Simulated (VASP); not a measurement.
The system is SiS2.

```xyz
3
Lattice="3.2811 0.0000 0.0000 -1.6406 2.8415 0.0000 0.0000 0.0000 5.8925" Properties=species:S:1:pos:R:3 pbc="T T T"
Si    0.0000    0.0000    0.0000
S     0.0000    1.8944    1.3134
S     1.6406    0.9472    4.5792
```

The cell was built by a generator and needn't be a form met in nature.

Program: VASP 6.6.1. Alike in all runs: task single point; potentials or basis VASP PAW PBE potentials, release 64 (Si, S); no spin polarisation; cell as given; cutoff (eV) 520; smearing gaussian 0.01 eV. Hardware: 1 thread of Intel(R) Xeon(R) Platinum 8488C (Sapphire Rapids), with other jobs on the host.

Problem. Order these runs on this cell by their wall time, lowest first.
A. level HSE06; k mesh 6 × 6 × 4; exchange at q = 0 truncated; grid for exact exchange (PRECFOCK) Normal; screening parameter 0.2079 1/A
B. level PBE; k mesh 9 × 9 × 4
C. level r2SCAN; k mesh 9 × 9 × 4

Solution. B (36 s), C (91 s), A (2900 s).
